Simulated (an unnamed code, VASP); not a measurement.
**TiSe in VASP and in the unnamed code**

```
CELL_PARAMETERS angstrom
3.20359 0.00000 0.00000
0.00000 3.20359 0.00000
0.00000 0.00000 3.20359
ATOMIC_POSITIONS crystal
Ti 0.00000 0.00000 0.00000
Se 0.50000 0.50000 0.50000
```

The cell was built by a generator and needn't be a form met in nature.

Alike in both runs: task single point; functional PBE; k mesh 8 × 8 × 8; occupations fermi-dirac, width 0.05 eV; no spin polarisation.

|  | VASP | unnamed code |
| --- | --- | --- |
| version | VASP 6.6.1 | unnamed code |
| potentials or method | VASP PAW PBE potentials, release 64 (Ti_sv, Se) | unnamed-code PAW |
| plane-wave cutoff (eV) | 520 | 420 |
| valence electrons in the cell | 18 | 28 |

VASP gave:

```
gap on the k mesh at the Fermi level (eV) : none
pressure (GPa)                            : 0.1
```

Q: What did the unnamed code give for the same quantities?

A: gap on the k mesh at the Fermi level (eV): none; pressure (GPa): -0.1.

A gap of «none» marks a metal or a gap that the smearing closes. The two sets of potentials don't hold the same shells in valence.

Run times:

- unnamed code: 0.94 s of wall time on 1 thread of an Intel Xeon at 2.3 GHz, started by `dft run input.yaml --threads 1 --pin off --max-ram 3584MiB --backend cpu --events-out ev --progress --plain --runs-dir out`.

Each run was timed once on a host shared with other jobs, which can slow it. A time includes anything else that the run computed. The unnamed code was a development build. These times show the scale of the cost.
